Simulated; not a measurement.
# CrClO (partly substituted structure, charge -2): how the settings move a single-point run

How sensitive is a single-point run of CrClO (partly substituted structure, charge -2) to its settings? A reference run comes first, then four runs with altered input.

Computed with an electronic-structure code (reference: DFT PBE+U, plane waves, PAW, scalar-relativistic, collinear spin, unless a step's input says otherwise).

## 1. Starting point

It takes space group P1 (No. 1, triclinic). Conventional cell: a = 2.958 Å, b = 3.719 Å, c = 7.906 Å, α = 90.28°, β = 91.42°, γ = 92.63°. Cr (site symmetry 1) is surrounded by 4 O at 1.67 to 2.06 Å and 2 Cl at 2.36 to 2.37 Å. Cr (site symmetry 1) is surrounded by 4 O at 1.81 to 2.15 Å and 2 Cl at 2.17 to 2.45 Å. O (site symmetry 1) is surrounded by 4 Cr at 1.67 to 2.15 Å. Around O (site symmetry 1) lie 4 Cr at 1.73 to 2.06 Å. Cl (site symmetry 1) has 2 Cr at 2.36 to 2.37 Å as nearest neighbours. Around Cl (site symmetry 1) lie 2 Cr at 2.17 to 2.45 Å.

As a file:

```
Cr O Cl
1.0
     3.71822   -0.08321    0.00949
    -0.06962    2.95659    0.03723
     0.02054    0.09631    7.90523
Cr O Cl
2 2 2
Direct
  0.28315 0.27142 0.10392
  0.76745 0.71696 0.90482
  0.22185 0.82235 0.98180
  0.73670 0.25409 0.05873
  0.25615 0.75535 0.33744
  0.76777 0.30494 0.68090
```

## 2. Baseline

input.yaml reads:

```yaml
crystal:
  lattice:
    - [3.718216, -0.083212, 0.009489]
    - [-0.06962, 2.956593, 0.037232]
    - [0.020536, 0.096306, 7.905232]
  atoms:
    - { symbol: Cr, position: [0.283155, 0.271419, 0.103923], spin: -2.3 }
    - { symbol: Cr, position: [0.767452, 0.716964, 0.904825], spin: 2.8 }
    - { symbol: O, position: [0.22185, 0.822354, 0.981804] }
    - { symbol: O, position: [0.7367, 0.25409, 0.058734] }
    - { symbol: Cl, position: [0.256145, 0.755347, 0.337445] }
    - { symbol: Cl, position: [0.767766, 0.304939, 0.680901] }
kpoints:
  mp_grid: { grid: [5, 6, 3], shift: [0.5, 0.5, 0.0] }
magnetization:
  spin_polarized: true
scf:
  occupations: { method: fermi_dirac }
hamiltonian:
  pseudopotentials: { kind: paw }
  xc: pbe
  hubbard: { projectors: atomic, sites: [{ species: Cr, l: d, u_eff: 4.57 }] }
total_charge: -2
basis:
  ecutwfc: 420
output:
  forces: true
  stress: true
  eigenvalues: true
  write_density: true
  write_potential: true
  elf: true
  volumetric_format: npy
```

Launch:

```bash
$ dft run input.yaml --threads 1 --pin off --max-ram 2560MiB --backend cpu --events-out ev --progress --plain --runs-dir out
```

## 3. Changed: symmetry.detect false, eigensolver.kind davidson, basis.precision f64

Changes to input.yaml since step 2:

```diff
@@ -12,2 +12,3 @@
     - { symbol: Cl, position: [0.767766, 0.304939, 0.680901] }
+  symmetry: { detect: false }
 kpoints:
@@ -18,2 +19,3 @@
   occupations: { method: fermi_dirac }
+  eigensolver: { kind: davidson }
 hamiltonian:
@@ -25,2 +27,3 @@
   ecutwfc: 420
+  precision: f64
 output:
@@ -29,5 +32 @@
   eigenvalues: true
-  write_density: true
-  write_potential: true
-  elf: true
-  volumetric_format: npy
```

## 4. Changing settings: occupations.method gaussian, occupations.width 0.15, ecutwfc 58.8 Ry, ecutrho_ratio 4

Changes to input.yaml since step 2:

```diff
@@ -17,3 +17,3 @@
 scf:
-  occupations: { method: fermi_dirac }
+  occupations: { method: gaussian, width: 0.15 }
 hamiltonian:
@@ -24,3 +24,4 @@
 basis:
-  ecutwfc: 420
+  ecutwfc: "58.8 Ry"
+  ecutrho_ratio: 4
 output:
@@ -29,5 +30 @@
   eigenvalues: true
-  write_density: true
-  write_potential: true
-  elf: true
-  volumetric_format: npy
```

## 5. Changed: chi_scale 0.0

Changes to input.yaml since step 2:

```diff
@@ -18,2 +18,3 @@
   occupations: { method: fermi_dirac }
+  initial_density: { chi_scale: 0.0 }
 hamiltonian:
@@ -29,5 +30 @@
   eigenvalues: true
-  write_density: true
-  write_potential: true
-  elf: true
-  volumetric_format: npy
```

## 6. Changing settings: symmetry.detect false, mixing.algorithm msr1, mixing.beta 0.5, ecutwfc 700 eV

Changes to input.yaml since step 2:

```diff
@@ -12,2 +12,3 @@
     - { symbol: Cl, position: [0.767766, 0.304939, 0.680901] }
+  symmetry: { detect: false }
 kpoints:
@@ -18,2 +19,3 @@
   occupations: { method: fermi_dirac }
+  mixing: { algorithm: msr1, beta: 0.5 }
 hamiltonian:
@@ -24,3 +26,3 @@
 basis:
-  ecutwfc: 420
+  ecutwfc: "700 eV"
 output:
@@ -29,5 +31 @@
   eigenvalues: true
-  write_density: true
-  write_potential: true
-  elf: true
-  volumetric_format: npy
```

Q: Predict the outcome of this session. Wanted: for each run, ending; energy change; pressure; abs. moment; force.

The runs gave:

```csv
run,ending,energy change,pressure (GPa),abs. moment (μB),force (eV/Å),cycles,time
reference,converged,0,45.9,7.50,7.59,21,2.9 min
"1: symmetry.detect false, eigensolver.kind davidson, basis.precision f64",converged,0.0 meV/atom,45.9,7.50,7.59,25,2.9 min
"2: occupations.method gaussian, occupations.width 0.15, ecutwfc 58.8 Ry, ecutrho_ratio 4",converged,-3.6 meV/atom (σ→0),45.9,7.51,7.60,21,5.7 min
3: chi_scale 0.0,converged,0.0 meV/atom,45.9,7.50,7.59,22,2.8 min
"4: symmetry.detect false, mixing.algorithm msr1, mixing.beta 0.5, ecutwfc 700 eV",converged,-4.4 meV/atom,45.9,7.50,7.57,24,5.5 min
```

Times don't compare one to one where runs were asked for different outputs or read a saved state (see the inputs); cycles may leave out searches for a lower state.

Residual by cycle in the longest SCF loop of each run; runs are numbered as in the table. The quantity is the density residual dr2, in eV.

```csv
cycle,reference,run 1,run 2,run 3,run 4
1,31.1,31.3,30.9,445,31.1
3,1.97,1.98,2.01,7.32,4.23
5,0.27,0.264,0.273,0.822,0.396
8,0.0108,0.0225,0.0099,0.0261,0.00933
10,0.0446,6.4e-4,0.0467,0.0204,0.00363
12,0.00244,0.00355,0.00451,0.0168,3.8e-4
14,2.0e-4,0.00178,3.0e-4,0.00142,0.00189
16,1.4e-5,0.00428,2.2e-5,6.4e-5,2.0e-4
18,4.9e-7,2.3e-4,8.2e-7,3.0e-6,4.9e-5
21,1.0e-8,5.2e-6,1.3e-8,1.1e-7,6.9e-7
23,-,8.6e-7,-,-,2.7e-7
25,-,4.1e-8,-,-,-
```

What this shows: Of the variants the dearest is «occupations.method gaussian, occupations.width 0.15, ecutwfc 58.8 Ry, ecutrho_ratio 4» (5.7 min), the cheapest «chi_scale 0.0» (2.8 min), on a shared host. The structure is not at rest: the sound run finds 46 GPa, so these are no properties of the relaxed crystal. 

Caveats on the reference run: its magnetic state comes from one start and may not be the lowest; the charged cell sits in a uniform background, which enters energy and pressure; the structure is made up and not relaxed.

Timing: 5 timed runs behind this (inputs of 6 atoms) needed 2.8 to 5.7 min of wall time each (median 2.9 min), on one thread of Arm Neoverse V2. The machines were shared, so the times are rough. The program was a development build.
